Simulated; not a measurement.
# CoTe2 (Mattagamite): the cost of one run

Method: DFT PBE+U (U_eff = 3.3 eV on Co 3d), scalar-relativistic, plane waves, PAW.

These runs use a low cutoff (300 eV) and a coarse mesh on purpose, to show what cheap settings give: their numbers aren't properties of the material.

**1. The starting structure**

Symmetry: Pnnm, No. 58, orthorhombic system. Conventional cell: a = 5.301 Å, b = 6.298 Å, c = 3.882 Å, α = 90.00°, β = 90.00°, γ = 90.00°. Co (site symmetry 2/m) is surrounded by 6 Te at 2.55 to 2.60 Å. Te (site symmetry m) is surrounded by 3 Co at 2.55 to 2.60 Å and 1 Te at 2.92 Å.

Coordinates:

```cif
data_structure
_symmetry_space_group_name_H-M 'P 1'
_symmetry_Int_Tables_number 1
_cell_length_a 5.3010
_cell_length_b 6.2980
_cell_length_c 3.8820
_cell_angle_alpha 90.000
_cell_angle_beta 90.000
_cell_angle_gamma 90.000
_cell_volume 129.60
loop_
_atom_site_label
_atom_site_type_symbol
_atom_site_fract_x
_atom_site_fract_y
_atom_site_fract_z
_atom_site_occupancy
Co1 Co 0.00000 0.00000 0.00000 1
Co2 Co 0.50000 0.50000 0.50000 1
Te1 Te 0.22000 0.36000 0.00000 1
Te2 Te 0.28000 0.86000 0.50000 1
Te3 Te 0.78000 0.64000 0.00000 1
Te4 Te 0.72000 0.14000 0.50000 1
```

The moments start at Co 5.00 μB.

**2. Seeding the open shells on a coarse mesh**

input.yaml

```yaml
crystal:
  lattice:
    - [5.301, 0.0, 0.0]
    - [0.0, 6.298, 0.0]
    - [0.0, 0.0, 3.882]
  atoms:
    - { symbol: Co, position: [0.0, 0.0, 0.0], spin: 5.0 }
    - { symbol: Co, position: [0.5, 0.5, 0.5], spin: 5.0 }
    - { symbol: Te, position: [0.22, 0.36, 0.0] }
    - { symbol: Te, position: [0.28, 0.86, 0.5] }
    - { symbol: Te, position: [0.78, 0.64, 0.0] }
    - { symbol: Te, position: [0.72, 0.14, 0.5] }
basis:
  ecutwfc: 300
  ecutrho_ratio: 4
kpoints:
  mp_grid: { grid: [3, 2, 4] }
hamiltonian:
  xc: pbe
  hubbard: { sites: [{ species: Co, l: d, u_eff: 3.3 }] }
scf:
  occupations: { method: gaussian, width: 0.05 }
output:
  forces: true
  stress: true
  eigenvalues: true
  populations: true
  hubbard: { sites: [{ species: Co, l: d }] }
magnetization:
  spin_polarized: true
```

The run is started by

```console
dft run input.yaml --threads 4 --pin off --max-ram 10240MiB --backend cpu --events-out ev --progress --plain --runs-dir out
```

What time and memory should one allow on 4 threads of Arm Neoverse V2, shared host?

About 15 s, with a peak of 0.55 GiB.
